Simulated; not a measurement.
The calculation used an electronic-structure code, DFT PBE, scalar-relativistic, plane waves, PAW. Settings: cutoff 420 eV, Γ-centred meshes spaced at most about 0.3 Å⁻¹ (2π included), Gaussian smearing. No spin polarisation.

Temperature and zero-point effects are left out.

Question: Which of these relaxed structures of Al₂BAs₃ is the lowest in energy?
1.

```
CELL_PARAMETERS angstrom
3.82192 0.00000 0.00000
-1.91096 3.30988 0.00000
0.00000 0.00000 19.26028
ATOMIC_POSITIONS crystal
Al 0.33333 0.66667 0.00587
Al 0.33333 0.66667 0.32886
Al 0.66667 0.33333 0.50587
Al 0.66667 0.33333 0.82886
B 0.33333 0.66667 0.67008
B 0.66667 0.33333 0.17008
As 0.33333 0.66667 0.13553
As 0.33333 0.66667 0.45645
As 0.33333 0.66667 0.77921
As 0.66667 0.33333 0.27921
As 0.66667 0.33333 0.63553
As 0.66667 0.33333 0.95645
```

2.

```
CELL_PARAMETERS angstrom
3.83889 0.00000 0.00000
-1.91944 3.32458 0.00000
0.00000 0.00000 9.56348
ATOMIC_POSITIONS crystal
Al 0.33333 0.66667 0.98846
Al 0.66667 0.33333 0.34384
B 0.00000 0.00000 0.66016
As 0.33333 0.66667 0.72852
As 0.00000 0.00000 0.44222
As 0.66667 0.33333 0.08680
```

3.

```
CELL_PARAMETERS angstrom
-1.89933 1.89933 8.37190
1.89933 -1.89933 8.37190
1.89933 1.89933 -8.37190
ATOMIC_POSITIONS crystal
Al 0.34017 0.34017 0.00000
Al 0.65983 0.65983 0.00000
B 0.00000 0.00000 0.00000
As 0.43187 0.93187 0.50000
As 0.75000 0.25000 0.50000
As 0.06813 0.56813 0.50000
```

Answer: 3. The next of these, cell 2, lies 18 meV/atom higher. Forms: cell 3 I-4m2; cell 2 P3m1; cell 1 P6_3mc. Counting As atoms around Al and B (those within 1.25 times the shortest such distance or 1.15 times the sum of covalent radii; a plus sign parts nearer from farther groups): cell 3 has Al 4, B 4; cell 2 has Al 4, B 1+3; cell 1 has Al 4, B 1+3. All come from invented guesses. Shaken at random and relaxed again, cell 2 came back. Shaken at random and relaxed again, cell 3 came back.

Cells without such a test can be saddle points. Some structure types and database cells were kept out of the candidates from the start, so a known form may be missing.
